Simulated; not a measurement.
## Cu6Ru: a bulk modulus from differences

The cell was found from a proposed guess, not taken from experiment.

Theory: DFT PBE, scalar-relativistic, plane waves, PAW. Settings of the last relaxation (14-atom cell): 420 eV, 12×12×1 k points, Gaussian smearing of 0.10 eV, no spin polarisation.

```cif
data_structure
_symmetry_space_group_name_H-M 'P 1'
_symmetry_Int_Tables_number 1
_cell_length_a 2.6221
_cell_length_b 2.6221
_cell_length_c 29.1658
_cell_angle_alpha 90.000
_cell_angle_beta 90.000
_cell_angle_gamma 120.000
_cell_volume 173.66
loop_
_atom_site_label
_atom_site_type_symbol
_atom_site_fract_x
_atom_site_fract_y
_atom_site_fract_z
_atom_site_occupancy
Cu1 Cu 0.66667 0.33333 0.11195 1
Cu2 Cu 0.00000 0.00000 0.18265 1
Cu3 Cu 0.33333 0.66667 0.25326 1
Cu4 Cu 0.66667 0.33333 0.32373 1
Cu5 Cu 0.00000 0.00000 0.39420 1
Cu6 Cu 0.33333 0.66667 0.46479 1
Cu7 Cu 0.66667 0.33333 0.53521 1
Cu8 Cu 0.33333 0.66667 0.67627 1
Cu9 Cu 0.00000 0.00000 0.60580 1
Cu10 Cu 0.33333 0.66667 0.88805 1
Cu11 Cu 0.00000 0.00000 0.81735 1
Cu12 Cu 0.66667 0.33333 0.74674 1
Ru1 Ru 0.33333 0.66667 0.03607 1
Ru2 Ru 0.66667 0.33333 0.96393 1
```

The cell was set to several volumes, with shape and atoms relaxed at each where symmetry leaves them free. Pressure is positive in compression, and energies count from the lowest row. No row has a gap on its mesh.

```
row  V (Å³/atom)  P (GPa)  ΔE (meV/atom)
  1       10.916    27.43          111.9
  2       11.288    18.60           58.8
  3       11.660        ?              ?
  4       12.032     5.11            5.7
  5       12.404     0.00            0.0
  6       12.776    -4.25            5.1
  7       13.148    -7.78           19.3
  8       13.644   -11.53           49.4
```

Question: Find B = −V·ΔP/ΔV from rows 4 and 6 and from rows 1 and 2, and from the two its slope B′ and its value B0 at zero pressure.

Answer: Rows 4 and 6 give −(12.032 + 12.776)/2 × (-4.25 − (5.11))/(12.776 − 12.032) = 156.1 GPa at a mean pressure of 0.43 GPa. Rows 1 and 2 give −(10.916 + 11.288)/2 × (18.60 − (27.43))/(11.288 − 10.916) = 263.5 GPa at a mean pressure of 23.02 GPa. So B′ = (263.5 − 156.1)/(23.02 − (0.43)) = 4.75 and B0 = 156.1 − 4.75 × (0.43) = 154.1 GPa. A third-order Birch–Murnaghan fit to all the energies gives B0 = 154.9 GPa and B′ = 5.1.

Question: Estimate the pressure and energy of row 3.

Answer: From row 5, V0 = 12.404 × (1 + (0.00)/154.1) = 12.404 Å³/atom. Murnaghan's form P = (B0/B′)·[(V0/V)^B′ − 1] gives (154.1/4.75) × [(12.404/11.660)^4.75 − 1] = 11.08 GPa; the computed pressure is 11.24 GPa, so the estimate is off by -0.16 GPa. The work of compression from row 4, with the mean of the two pressures, gives ΔE = 5.7 + (11.08 + 5.11)/2 × (12.032 − 11.660)/160.2 × 1000 = 24.5 meV/atom (1 eV/Å³ = 160.2 GPa); the computed value is 24.4 meV/atom.

All volumes keep the k mesh of the relaxed cell. A later test with randomly moved atoms came back to the same energy, though modes that don't fit the test's cell weren't probed.

Wall times with 14 atoms in the input, where recorded: PBE cell relaxation (2 runs), 39 s to 1.7 min each; PBE fixed-volume relaxation (7 runs), 69 s to 1.7 min each. They ran on one thread of Intel Xeon 6975P-C (Granite Rapids). Launch command: `dft run input.yaml --threads 1 --pin off --max-ram 2560MiB --backend cpu --events-out ev --progress --plain --runs-dir out`. Each time covers all that its run computed. The hosts were shared with other jobs. The program was a development build.
